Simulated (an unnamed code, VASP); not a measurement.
W in VASP and in the unnamed code

File INCAR:

```
ALGO     = Fast           # electronic algorithm
DIPOL    = 0.5 0.5 0.500
EDIFF    = 1E-7           # SCF threshold, eV
ENCUT    = 520            # plane-wave cutoff, eV
GGA      = PE             # functional
GGA_COMPAT= F            
IDIPOL   = 3            
ISIF     = 2              # what is computed and relaxed
ISMEAR   = -1             # smearing method
LASPH    = T              # aspherical terms in the spheres
LCHARG   = T              # write CHGCAR
LDIPOL   = T            
LMAXMIX  = 4              # l up to which the mixer works
LORBIT   = 11             # projections on sites
LORBMOM  = T            
LREAL    = F              # projectors in reciprocal space
LSORBIT  = T              # spin-orbit coupling
LVACPOTAV= T            
LVHAR    = T            
LWAVE    = F              # write WAVECAR
MAGMOM   = 0 0 0          # initial moments
NBANDS   = 25             # bands
NELM     = 150            # most SCF steps
PREC     = Accurate       # precision mode
SIGMA    = 0.02           # smearing width, eV
```

The input KPOINTS:

```
k-points
0
Gamma
  14 14 1
```

Contents of POSCAR:

```
W
1.0
    2.4995679929      0.0000000000      0.0000000000
    0.0000000000      2.4995679929      0.0000000000
    0.0000000000      0.0000000000     16.0000000000
W
1
Direct
    0.0000000000      0.0000000000      0.5000000000
```

Input for the unnamed code:

```yaml
crystal:
  lattice:
    - [2.4995679929, 0.0, 0.0]
    - [0.0, 2.4995679929, 0.0]
    - [0.0, 0.0, 16.0]
  atoms:
    - { symbol: W, position: [0.0, 0.0, 0.5] }
kpoints:
  mp_grid: { grid: [14, 14, 1] }
  band_path:
    path:
      - [0.0, 0.0, 0.0]
      - [0.0, 0.5, 0.0]
      - [0.5, 0.5, 0.0]
      - [0.0, 0.0, 0.0]
      - [0.0, 0.0, 0.5]
      - [0.0, 0.5, 0.5]
      - [0.5, 0.5, 0.5]
      - [0.0, 0.0, 0.5]
      - [0.0, 0.5, 0.0]
    npoints: 8
scf:
  occupations: { method: fermi_dirac, width: 0.02 }
hamiltonian:
  xc: pbe
  pseudopotentials: { kind: all_electron, lapw: { basis_error: 0.001 } }
output:
  forces: true
  stress: true
  eigenvalues: true
efield:
  axis: 3
  amplitude: 0
  dipole_correction: true
magnetization:
  noncollinear: true
  spin_orbit: true
```

Alike in both runs: task single point; functional PBE; k mesh 14 × 14 × 1; occupations fermi-dirac, width 0.02 eV; non-collinear spin, spin-orbit coupling.

|  | VASP | unnamed code |
| --- | --- | --- |
| version | VASP 6.6.1 | unnamed code |
| potentials or method | VASP PAW PBE potentials, release 64 (W_sv) | all-electron LAPW |
| plane-wave cutoff (eV) | 520 | see its input |

```csv
,VASP,unnamed code,unnamed code less VASP
net moment per atom (μB),0.00,0.00,0.000
```

The unnamed code ran all-electron here, so the differences hold the error of VASP's frozen core and of both bases.

Time and hardware:

|  | VASP | unnamed code |
| --- | --- | --- |
| wall time | not given | 139 s |
| run on | 1 core | 2 threads |
| processor | Intel Xeon Platinum 8488C (Sapphire Rapids) | Arm Neoverse V1 |
| launch command | `mpirun -np 1 vasp_ncl > vasp.out` | `dft run input.yaml --threads 2 --pin off --max-ram 4096MiB --backend cpu --events-out ev --progress --plain --runs-dir out` |

Each time is that of a single run on a host shared with other jobs, which can slow it. A run may also have computed things that aren't shown. The unnamed code was a development build.
